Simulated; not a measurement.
Structure optimisation: nickel, omega (AlB2-type)

The calculation used DFT, PBEsol, plane waves (420 eV) with PAW, scalar-relativistic. The PAW files were generated under PBE, with cores re-solved for the functional.

k-point mesh 9×9×13, Fermi-Dirac smearing 0.1 eV, no spin polarisation. Cell and atoms relax.

Starting structure:

```
CELL_PARAMETERS angstrom
3.95407 0.00000 0.00000
-1.97704 3.42433 0.00000
0.00000 0.00000 2.42385
ATOMIC_POSITIONS crystal
Ni 0.00000 0.00000 0.00000
Ni 0.33333 0.66667 0.50000
Ni 0.66667 0.33333 0.50000
```

**Question.** What cell does the relaxation end in?

**Answer.** P6/mmm with a = 3.931 Å, c = 2.364 Å (c/a = 0.601); 10.54 Å³ per atom against 10.94 at the start (-3.6 %).

**Question.** How much energy does the relaxation gain?

**Answer.** 11.9 meV per atom.

Spin polarisation is off here; a magnetic state may lie lower.

The PBEsol relaxation behind this (3 atoms in its input) took 17 s of wall time on 2 threads of Intel Xeon Platinum 8375C (Ice Lake). The host was shared, so the time is rough. The program was a development build.
